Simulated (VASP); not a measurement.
Crystal: BeCdO2.

```
CELL_PARAMETERS angstrom
1.82429 1.05325 4.60005
-1.82429 1.05325 4.60005
0.00000 -2.10651 4.60005
ATOMIC_POSITIONS crystal
Be 0.00000 0.00000 0.00000
Cd 0.50000 0.50000 0.50000
O 0.08197 0.08197 0.08197
O 0.91803 0.91803 0.91803
```

The cell was built by a generator and needn't be a form met in nature.

| Property | Result |
| --- | --- |
| Program | VASP 6.6.1 |
| Task | relaxation of cell and atoms |
| Functional | PBE |
| Potentials or basis | VASP PAW PBE potentials, release 64 (Be, Cd, O) |
| Cutoff | 520 eV |
| k mesh | 5 × 5 × 5 |
| Occupations | gaussian, width 0.15 eV |
| Spin | no spin polarisation |

At the start: pressure 46.8 GPa; volume 13.26 Å³/atom.

Task: Where does the relaxation end?

Result: Over 24 steps the energy falls by 1335.8 meV/atom and the volume is 14.01 Å³/atom (+5.7 %); space group R-3m (No. 166, to 0.05 Å).

Step by step:
```csv
step,energy change (eV),largest force (eV/Å),pressure (GPa),volume (Å³)
1,0.0000,22.4823,46.85,53.03
2,8.8611,0.1065,-0.80,81.13
3,7.0013,1.5648,1.92,76.56
4,5.6433,3.2364,1.34,73.29
5,0.7998,5.9005,-0.97,63.37
6,-2.7987,6.2335,-3.26,58.25
7,-4.3140,4.6672,0.38,55.66
8,-4.7737,2.9810,4.01,54.35
9,-4.8786,1.8322,7.17,53.69
10,-4.8911,1.1594,8.43,53.37
11,-4.8912,1.1603,8.53,53.38
12,-4.8880,1.4909,7.75,53.54
13,-4.8911,1.2248,8.38,53.39
14,-5.1165,1.0171,-1.90,58.02
15,-5.1252,1.0104,-1.54,58.63
16,-5.1307,0.9851,-3.18,59.86
17,-5.2103,0.3947,-1.19,59.24
18,-5.2117,0.6099,-0.96,59.16
19,-5.2679,0.5037,-1.02,58.62
20,-5.3361,0.2998,-1.03,57.21
21,-5.3373,0.2966,-1.16,56.98
22,-5.3424,0.0650,-0.91,56.64
23,-5.3432,0.1056,-0.61,56.39
24,-5.3434,0.0098,0.19,56.05
```

Final structure:
```cif
data_structure
_symmetry_space_group_name_H-M 'P 1'
_symmetry_Int_Tables_number 1
_cell_length_a 5.6056
_cell_length_b 5.6056
_cell_length_c 5.6056
_cell_angle_alpha 36.595
_cell_angle_beta 36.595
_cell_angle_gamma 36.595
_cell_volume 56.05
loop_
_atom_site_label
_atom_site_type_symbol
_atom_site_fract_x
_atom_site_fract_y
_atom_site_fract_z
_atom_site_occupancy
Be1 Be 0.00000 0.00000 0.00000 1
Cd1 Cd 0.50000 0.50000 0.50000 1
O1 O 0.09167 0.09167 0.09167 1
O2 O 0.90833 0.90833 0.90833 1
```

Time and hardware: the PBE cell relaxation behind this (4 atoms in its input) took 2 min of wall time on one MPI rank of Intel Xeon Platinum 8488C (Sapphire Rapids). Launch command: `mpirun -np 1 vasp_std > vasp.out`. The host was shared with other jobs, which can slow a run.
